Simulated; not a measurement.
Two states of HfCo

```
Co Hf
1.0
     3.03509    0.06922    0.05386
     0.06922    3.29989   -0.01724
     0.05386   -0.01724    3.16356
Co Hf
1 1
Direct
  0.48175 0.49567 0.51117
  0.02014 0.99555 0.03134
```

Method: r2SCAN; PAW, plane waves to 500 eV, 6×6×6 (shifted by 0.5, 0, 0 steps) mesh, methfessel-paxton occupations (width 0.0242 eV), atoms fixed.

State A: no moments (no spin polarisation). State B: Co1 up (collinear spin).

**Question.** Compare the two self-consistent states.

**Answer.** State B is lower by 166.5 meV an atom at zero smearing.

```
state  free energy (meV/atom)  largest moment in a small sphere (μB)  net moment (μB/cell)  gap on mesh (eV)  pressure (GPa)  largest force (eV/Å)
    A                   166.4                                   0.00                  0.00             metal            -4.9                  0.52
    B                     0.0                                   1.43                  1.00             metal             1.9                  0.69
```

Origin: a cell with some sites substituted, so it need not be a known compound. Caveats: the k mesh is coarse if the cell is a metal.

Cost: of two timed runs behind this (inputs of 2 atoms), the shorter took 42 s of wall time and the longer 87 s, on one thread (processor not recorded). The program was a development build.
